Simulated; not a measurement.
A relaxation computed with an electronic-structure code, from input to last step.

```yaml
crystal:
  lattice:
    - [-1.624528816, 1.624528816, 3.628817615]
    - [1.624528816, -1.624528816, 3.628817615]
    - [1.624528816, 1.624528816, -3.628817615]
  atoms:
    - { symbol: Co, position: [0.5, 0.5, 0.0], spin: 2.05 }
    - { symbol: Co, position: [0.25, 0.75, 0.5], spin: 2.07 }
    - { symbol: Co, position: [0.75, 0.25, 0.5], spin: 2.07 }
    - { symbol: "N", position: [0.0, 0.0, 0.0], spin: 0.32 }
basis:
  ecutwfc: 420
kpoints:
  mp_grid: { grid: [8, 8, 8] }
hamiltonian:
  xc: pbe
scf:
  occupations: { method: gaussian, width: 0.1 }
  lower_state_search: "off"
output:
  forces: true
  stress: true
  eigenvalues: true
  populations: true
magnetization:
  spin_polarized: true
relax:
  adjacent_minimum: "off"
  f_tol: 0.04
  max_steps: 70
  cell: { stress_tol: 0.4 }
```

```bash
dft run input.yaml --threads 1 --pin off --max-ram 2560MiB --backend cpu --events-out ev --progress --plain --runs-dir out
```

Method: DFT PBE, scalar-relativistic, plane waves, PAW.

Of 8 frames 7 are shown, positions in Å and forces in eV/Å; the SCF threshold varies from step to step. Steps run on the plane waves of an earlier cell, with a Pulay correction in the pressure. The basis is chosen afresh for the last frame, the zero of the energies, and at times for earlier ones too; energy and pressure step there, also at an unchanged geometry. Here that happened at step 6 (-2 meV/atom, 0.4 GPa); the frames before carry an error of that size.

```xyz
4
Lattice="-1.6245 1.6245 3.6288 1.6245 -1.6245 3.6288 1.6245 1.6245 -3.6288" Properties=species:S:1:pos:R:3:forces:R:3 pbc="T T T" step=1 free_energy_over_end_meV_per_atom=23.82 pressure_GPa=11.38
Co    0.0000    0.0000    3.6288    0.0000    0.0000    0.0000
Co    1.6245    0.0000    1.8144    0.0000    0.0000    0.0000
Co    0.0000    1.6245    1.8144    0.0000    0.0000    0.0000
N     0.0000    0.0000    0.0000    0.0000    0.0000    0.0000
4
Lattice="-1.6330 1.6330 3.6871 1.6330 -1.6330 3.6871 1.6330 1.6330 -3.6871" Properties=species:S:1:pos:R:3:forces:R:3 pbc="T T T" step=2 free_energy_over_end_meV_per_atom=9.20 pressure_GPa=5.37
Co    0.0000    0.0000    3.6871    0.0000    0.0000    0.0000
Co    1.6330    0.0000    1.8436    0.0000    0.0000    0.0000
Co    0.0000    1.6330    1.8436    0.0000    0.0000    0.0000
N     0.0000    0.0000    0.0000    0.0000    0.0000    0.0000
4
Lattice="-1.6363 1.6363 3.7698 1.6363 -1.6363 3.7698 1.6363 1.6363 -3.7698" Properties=species:S:1:pos:R:3:forces:R:3 pbc="T T T" step=3 free_energy_over_end_meV_per_atom=2.99 pressure_GPa=-0.05
Co    0.0000    0.0000    3.7698    0.0000    0.0000    0.0000
Co    1.6363    0.0000    1.8849    0.0000    0.0000    0.0000
Co    0.0000    1.6363    1.8849    0.0000    0.0000    0.0000
N     0.0000    0.0000    0.0000    0.0000    0.0000    0.0000
4
Lattice="-1.6311 1.6311 3.7906 1.6311 -1.6311 3.7906 1.6311 1.6311 -3.7906" Properties=species:S:1:pos:R:3:forces:R:3 pbc="T T T" step=4 free_energy_over_end_meV_per_atom=2.39 pressure_GPa=0.18
Co    0.0000    0.0000    3.7906    0.0000    0.0000    0.0000
Co    1.6311    0.0000    1.8953    0.0000    0.0000    0.0000
Co    0.0000    1.6311    1.8953    0.0000    0.0000    0.0000
N     0.0000    0.0000    0.0000    0.0000    0.0000    0.0000
4
Lattice="-1.6264 1.6264 3.8168 1.6264 -1.6264 3.8168 1.6264 1.6264 -3.8168" Properties=species:S:1:pos:R:3:forces:R:3 pbc="T T T" step=5 free_energy_over_end_meV_per_atom=2.16 pressure_GPa=0.01
Co    0.0000    0.0000    3.8168    0.0000    0.0000    0.0000
Co    1.6264    0.0000    1.9084    0.0000    0.0000    0.0000
Co    0.0000    1.6264    1.9084    0.0000    0.0000    0.0000
N     0.0000    0.0000    0.0000    0.0000    0.0000    0.0000
4
Lattice="-1.6264 1.6264 3.8168 1.6264 -1.6264 3.8168 1.6264 1.6264 -3.8168" Properties=species:S:1:pos:R:3:forces:R:3 pbc="T T T" step=6 free_energy_over_end_meV_per_atom=0.11 pressure_GPa=0.39
Co    0.0000    0.0000    3.8168    0.0000    0.0000    0.0000
Co    1.6264    0.0000    1.9084    0.0000    0.0000    0.0000
Co    0.0000    1.6264    1.9084    0.0000    0.0000    0.0000
N     0.0000    0.0000    0.0000    0.0000    0.0000    0.0000
4
Lattice="-1.6247 1.6247 3.8326 1.6247 -1.6247 3.8326 1.6247 1.6247 -3.8326" Properties=species:S:1:pos:R:3:forces:R:3 pbc="T T T" step=8 free_energy_over_end_meV_per_atom=0.00 pressure_GPa=0.04
Co    0.0000    0.0000    3.8326    0.0000    0.0000    0.0000
Co    1.6247    0.0000    1.9163    0.0000    0.0000    0.0000
Co    0.0000    1.6247    1.9163    0.0000    0.0000    0.0000
N     0.0000    0.0000    0.0000    0.0000    0.0000    0.0000
```

The start puts this composition into another compound's structure type, which needn't suit it. At the end the space group is I4/mmm (tolerance 0.05 Å).

The run took 2 min on 1 thread of AMD EPYC 7R43 64-Core Processor (Zen 3) (shared host), peak memory 0.5 GiB.

The k mesh is coarse. Moments started parallel, and an antiferromagnetic order may lie lower.